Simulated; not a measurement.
The elements of this relaxed trial crystal are hidden behind letters.

```
lattice vectors (Å)
   3.5017    0.0000    0.0000
   0.0000    3.5017    0.0000
   0.0000    0.0000    5.7989
fractional positions
X 0.0000 0.0000 0.0000
Z 0.5000 0.0000 0.5000
Z 0.0000 0.5000 0.5000
Q 0.5000 0.5000 0.7144
Q 0.5000 0.5000 0.2856
```

The calculation used an electronic-structure code, DFT PBE, scalar-relativistic, plane waves, PAW. Plane waves to 420 eV, a 10×10×8 mesh through Γ for the 5-atom cell and 0.10 eV Gaussian smearing; no spin polarisation.

| Item | Value |
| --- | --- |
| Space group | P4/mmm (No. 123) |
| Conventional cell | a = 3.502 Å, c = 5.799 Å |
| Volume per atom | 14.22 Å³ |
| Density | 3.52 g/cm³ |
| Energy over the elements | −1.53 eV/atom |
| Gap on the 10×10×8 mesh of the 5-atom cell | 0 eV (a metal) |

Energies are uncorrected and count from the elements' standard states at the same level.

Q: X is an s-block element of period 3, Z is a d-block element of period 4 and Q is a p-block element of period 2. Which elements are they?

A: X = Na, Z = Ti, Q = O, so the formula is NaTi2O2. Density times volume gives a mean mass of 3.52 × 14.22/1.6605 = 30.1 u per atom, and this set has 30.1 u. Na has 8 O at 2.98 Å and 8 Ti at 3.39 Å; around Ti lie 4 O at 2.15 Å, 4 Ti at 2.48 Å and 4 Na at 3.39 Å; O is surrounded by 4 Ti at 2.15 Å, 1 O at 2.49 Å and 4 Na at 2.98 Å. Other sets within the hints have nearly the same mass, so mass alone doesn't settle it; this one was computed.

An odd number of electrons in the primitive cell allows no gap without spin; a larger cell or a magnetic state could open one. A structure relaxed within its symmetry needn't be a true minimum. Another cell of NaTi2O2 relaxed alike, in P-3m1, lies 0.38 eV/atom lower, so this cell isn't the stable form at this level.

Wall times with 5 atoms in the input, where recorded: PBE single point, 9.9 s; PBE cell relaxation (3 runs), 28 to 50 s each. They ran on one thread of Intel Xeon 6975P-C (Granite Rapids). Launch command: `dft run input.yaml --threads 1 --pin off --max-ram 2560MiB --backend cpu --events-out ev --progress --plain --runs-dir out`. This isn't a like-for-like benchmark. The hosts were shared with other jobs. The program was a development build.
